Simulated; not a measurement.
Level of theory: DFT PBE, scalar-relativistic, plane waves, PAW. All cells share a 420 eV cutoff and Γ-centred k meshes spaced at most about 0.3 Å⁻¹ (about 0.25 or finer for metals, 2π included). No spin polarisation.

These are static total energies at zero pressure.

Two relaxed structures of TiSi8Mo3:

A.

```
Ti Si Mo
1.0
     4.55097    0.00000    0.00000
     0.00000    4.55097    0.00000
     0.00000    0.00000    7.94830
Ti Si Mo
1 8 3
Direct
  0.00000 0.00000 0.50000
  0.00000 0.50000 0.33398
  0.00000 0.00000 0.83264
  0.50000 0.50000 0.83583
  0.50000 0.00000 0.33398
  0.00000 0.50000 0.66602
  0.00000 0.00000 0.16736
  0.50000 0.50000 0.16417
  0.50000 0.00000 0.66602
  0.00000 0.50000 0.00000
  0.50000 0.50000 0.50000
  0.50000 0.00000 0.00000
```

B.

```
Ti Si Mo
1.0
     2.28333   -3.96424    0.00000
     2.28333    3.96424    0.00000
     0.00000    0.00000    9.10009
Ti Si Mo
1 8 3
Direct
  0.00000 0.00000 0.00000
  0.66766 0.33234 0.00000
  0.16526 0.83474 0.75037
  0.66616 0.33384 0.50000
  0.16526 0.83474 0.24963
  0.33234 0.66766 0.00000
  0.83474 0.16526 0.75037
  0.33384 0.66616 0.50000
  0.83474 0.16526 0.24963
  0.50000 0.50000 0.74941
  0.00000 0.00000 0.50000
  0.50000 0.50000 0.25059
```

Task: Which arrangement of the elements on these sites is preferred, and by what margin?

Result: They are level within the accuracy (4 meV/atom apart, with B the lower in these runs). The two share one framework of sites and differ in which element sits where. A has space group P4/mmm (No. 123), 13.7 Å³/atom and no gap on its mesh; B has space group Cmmm (No. 65), 13.7 Å³/atom and no gap. Counting Si atoms around Mo and Ti (those within 1.25 times the shortest such distance or 1.15 times the sum of covalent radii, 1.27 where that leaves under three), A and B both have Ti 10, Mo 10. In A, Ti is surrounded by 10 Si at 2.63–2.64 Å and 4 Mo at 3.22 Å; around Si on a site of symmetry 2mm lie 2 Ti at 2.63 Å, 3 Mo at 2.63–2.65 Å, 5 Si at 2.63–2.65 Å and 4 Si at 3.22 Å; around Mo on a site of symmetry mmm lie 10 Si at 2.62–2.65 Å and 4 Mo at 3.22 Å; 3 more sites not described. In B, Ti has 10 Si at 2.62–2.64 Å and 4 Mo at 3.23 Å; Si on a site of symmetry m2m has 5 Si at 2.63–2.66 Å, 3 Ti at 2.63–2.64 Å, 2 Mo at 2.64 Å and 4 Si at 3.22 Å; Mo on a site of symmetry mm2 has 10 Si at 2.62–2.65 Å, 2 Mo at 3.22 Å and 2 Ti at 3.23 Å; 3 more sites not described. Both come from invented guesses. Checks on A: no imaginary mode at Γ (other wave vectors untested). Checks on B: no imaginary mode on a 2×2×1 q mesh.

For metals, differences of a few meV/atom aren't resolved.
